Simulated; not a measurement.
**Settings compared: TiO**

Launch command:

```bash
dft run input.yaml --threads 1 --pin off --max-ram 2560MiB --backend cpu --events-out ev --progress --plain --runs-dir out
```

input.yaml:

```yaml
crystal:
  lattice:
    - [2.106029, 2.106029, 4.212058]
    - [4.212058, 2.106029, 2.106029]
    - [2.106029, 4.212058, 2.106029]
  atoms:
    - { symbol: Ti, position: [0.0, 0.0, 0.0] }
    - { symbol: Ti, position: [0.5, 0.5, 0.5] }
    - { symbol: O, position: [0.25, 0.25, 0.25] }
    - { symbol: O, position: [0.75, 0.75, 0.75] }
kpoints:
  mp_grid: { grid: [7, 7, 7], shift: [0, 0, 0] }
magnetization:
  spin_polarized: true
scf:
  occupations: { method: cold, width: 0.041 }
hamiltonian:
  pseudopotentials: { kind: paw }
  xc: pbe
basis:
  ecutwfc: 420
output:
  forces: true
  stress: true
  eigenvalues: true
```

Origin of the cell: a known structure type with other elements, at an estimated volume, so it need not be a known compound.

Output of this run (shortened):

```
basis.fft_grid_basis auto: the FFT boxes are laid along the combinations [[1, 0, -1], [0, 1, -1], [0, 0, 1]] of the cell's own vectors, 2.978, 2.978 and 5.159 Å long. The dense box has 20×20×36 points. […]
band count auto-derived: 24 (N_el = 36.0; filled up to band 18; 22 by the electrons, moments and atoms)
Pseudopotentials: kind: paw
Pseudopotential: Ti, paw, valence charge 12, recommended cutoff 420 eV (normal), Ti.paw
Pseudopotential: O, paw, valence charge 6, recommended cutoff 420 eV (normal), O.paw
Functional definition: PBE
  exchange = pbe_x(kappa = kappa, mu = beta*pi^2/3)
  correlation = pbe_c(beta = beta)
Crystal: 4 atoms, lattice volume = 37.364 Å³
Basis set: ecut = 420 eV, 707 PW (Γ), FFT grids on a1−a3, a2−a3, a3, exchange–correlation on 40×40×72 points (8 copies of the dense FFT grid, shifted against one another)
Bands: 24, of which v1, the nominal top of the filled ones, is band 18 counted from 1 (17 counted from 0)
Symmetry: 24 space group operations
[… 6 lines left out …]
Initial density: superposition of atomic densities (chi_scale 0.1, normalization cell, long waves kept (reshape's long-wave potential 0.00 eV rms))
Functional: x = pbe(κ = 0.804, μ = 0.219515), c = pbe(β = 0.066725)
SCF iter   1: F=—  HF=-6138.829799 eV  Δρ=4.88e-2  dr2=2.89e0  dr2_m=0.00e0  M=0.000 μB ∫|m|=0.000 μB
SCF iter   2: F=—  HF=-6135.995722 eV  S|Δr|=    2.82e1  Δρ=1.05e-1  dr2=9.63e-1  dr2_m=2.47e0  M=3.366 μB ∫|m|=3.366 μB  defer=50
SCF iter   3: F=—  HF=-6137.783841 eV  Δρ=5.13e-2  dr2=6.61e-1  dr2_m=4.07e-1  M=1.856 μB ∫|m|=1.857 μB  defer=44
SCF iter   4: F=—  HF=-6137.836567 eV  S|Δr|=    0.00e0  Δρ=4.68e-2  dr2=1.55e-1  dr2_m=5.03e-1  M=1.329 μB ∫|m|=1.330 μB  defer=113
SCF iter   5: F=—  HF=-6138.151326 eV  S|Δr|=    0.00e0  Δρ=2.57e-2  dr2=1.31e-2  dr2_m=1.94e-1  M=0.739 μB ∫|m|=0.741 μB  defer=113
[… 2 lines left out …]
SCF iter   8: F=—  HF=-6138.330420 eV  S|Δr|=    0.00e0  Δρ=6.92e-4  dr2=1.05e-5  dr2_m=1.58e-4  M=0.094 μB ∫|m|=0.094 μB  defer=99
SCF iter   9: F=—  HF=-6138.330573 eV  S|Δr|=    0.00e0  Δρ=2.23e-4  dr2=3.66e-6  dr2_m=1.46e-5  M=0.066 μB ∫|m|=0.066 μB  defer=99
SCF iter  10: F=—  HF=-6138.330524 eV  S|Δr|=    0.00e0  Δρ=1.22e-4  dr2=5.91e-7  dr2_m=4.82e-6  M=0.053 μB ∫|m|=0.053 μB  defer=99
SCF iter  11: F=—  HF=-6138.330552 eV  Δρ=6.49e-6  dr2=4.78e-8  dr2_m=0.00e0  M=0.000 μB ∫|m|=0.000 μB  defer=22
SCF iter  12: F=-6138.330552 eV  HF=-6138.330552 eV  S|Δr|=    0.00e0  Δρ=2.83e-6  dr2=6.85e-9  dr2_m=0.00e0  M=0.000 μB ∫|m|=0.000 μB
SCF 1 converged in 12 iterations: F = -6138.330552 eV  dr2 = 6.85e-9
this state was not tested for a lower state beside it, because cold or Methfessel-Paxton smearing, or corrected tetrahedra, fill the levels in a way that the test cannot read (fill_not_monotonic; see scf.lower_state_search)
SCF converged after 12 iterations
Magnetization: 0.0000 μB (18.0000 up, 18.0000 down)
Absolute magnetization: 0.0000 μB (∫|ρ↑−ρ↓|)
Spin contamination: 0.0000 ħ² per cell (⟨S²⟩ above its minimum at these occupations)
Per-site moments (μB) at R_I (Å): [(0.0, 0.868737), (0.0, 0.868737), (0.0, 0.868737), (0.0, 0.868737)]
Free energy (F): -6138.330552 eV
Harris-Foulkes:  -6138.330552 eV  (|F-HF|=7.40e-9)
Internal energy: -6138.329055 eV  (E = F + TS)
E sigma→0 (E₀):  -6138.330053 eV
Entropy (-TS):   -0.001497 eV (-0.374 meV/atom)
Fermi energy:    18.461753 eV
--- Per-component energies (eV) ---
  E_band       = -166.277032
  E_kinetic    = 909.534481
  E_local      = -1752.904187  (includes V_loc(G=0)·N_el)
  E_nonlocal   = 115.182287
  E_hartree    = 708.480038
  E_xc         = -346.639810
  E_vxc        = -438.144836  (∫ρ·V_xc dr)
  E_paw        = -2414.178352  (= ΣΔE_a)
  E_vpaw       = -416.907846  (= ΣTr[D̂ρ^β])
  E_aug_tail   = 0.005046  (compensation charges beyond the density's cutoff)
  E_ewald      = -3357.808557
  E_smearing   = -0.001497  (= −TS)
  Σ components = -6138.330552   (vs F -6138.330552, Δ=0.00e0)
--- Forces (eV/Å), atoms counted from 1 ---
  atom   1  Ti     0.000000     0.000000    -0.000000
  atom   2  Ti     0.000000     0.000000    -0.000000
  atom   3  O      0.000000     0.000000    -0.000000
  atom   4  O     -0.000000     0.000000    -0.000000
  max |Σ_I F_I| component: 0.0 eV/Å
--- Stress (GPa, compression-positive) ---
       11.881005       0.100960       0.100960
        0.100960      11.881005       0.100960
        0.100960       0.100960      11.881005
  P = ⅓ Tr σ = 11.8810 GPa (118.810 kbar)
```

The same input was run again with these changes:

1. `scf.lower_state_search` default → standard
2. `basis.ecutrho_ratio` default → 9; `scf.convergence.dr2_threshold` default → 1.0e-05
3. `scf.algorithm` default → density_mixing; `scf.eigensolver.kind` default → davidson
4. `scf.convergence.dr2_threshold` default → 1.0e-14; `scf.max_iter` default → 100

```csv
run,end,SCF iterations,P (GPa),max force component (eV/Å),moment (μB),ΔE(σ→0) (meV/atom)
base,converged,12,11.88,0.000,0.00,0
1,converged,23,11.88,0.000,0.00,0.00
2,converged,12,11.88,0.000,0.00,0.00
3,converged,12,11.88,0.000,0.00,0.00
4,converged,18,11.88,0.000,0.00,0.00
```

Energies are compared only where functional, datasets, charge and starting cell are the same.

Caveats of the base run: no moments, though an odd count or open d shells may carry them; spin is on but no moment was typed; the k mesh is coarse if the cell is a metal.

Run 2: the SCF threshold is loose for forces.

The base run ran for 4.7 s on 1 thread of Intel(R) Xeon(R) Platinum 8488C (Sapphire Rapids), with other jobs on the host, peak memory 0.42 GiB, from the program's own first density.
